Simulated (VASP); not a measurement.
Runs of VASP 6.6.1 on ZrSeS. The cell holds a slab with vacuum, 6 atoms: a = 3.702 Å, b = 3.702 Å, c = 23.596 Å, α = 90.00°, β = 90.00°, γ = 120.00°. The cell was built by a generator and needn't be a form met in nature.

```csv
cell,further INCAR settings,gap on the mesh (eV),largest force (eV/Å)
"upper layer slid by (0/6, 0/6) of the cell",ALGO = Fast; EDIFF = 1e-06; NBANDS = 33,0.54,(b)
"upper layer slid by (2/6, 1/6) of the cell",ALGO = Fast; EDIFF = 1e-06; NBANDS = 33,0.53,0.07
"upper layer slid by (0/6, 2/6) of the cell",ALGO = Fast; EDIFF = 1e-06; NBANDS = 33,0.54,(a)
"upper layer slid by (0/6, 3/6) of the cell",ALGO = Fast; EDIFF = 1e-07; NBANDS = 33,0.56,0.09
```

Alike in all rows: task single point; level PBE+D3(BJ); potentials or basis VASP PAW PBE potentials, release 64 (Zr_sv, S, Se); no spin polarisation; k mesh 9 × 9 × 1; cutoff (eV) 520; smearing gaussian 0.05 eV.

Question: Estimate the missing entries.

Answer: (a) 0.08; (b) 0.04.

A k mesh can miss the band edges, and the runs leave out spin-orbit coupling on Se, Zr.

Time and hardware: 4 timed runs behind this (PBE+D3(BJ) single point; inputs of 6 atoms) took 2.1 to 6.4 min of wall time each, on one MPI rank of Intel Xeon 6975P-C (Granite Rapids). Launch command: `mpirun -np 1 vasp_std > vasp.out`. The hosts were shared with other jobs, which can slow a run.
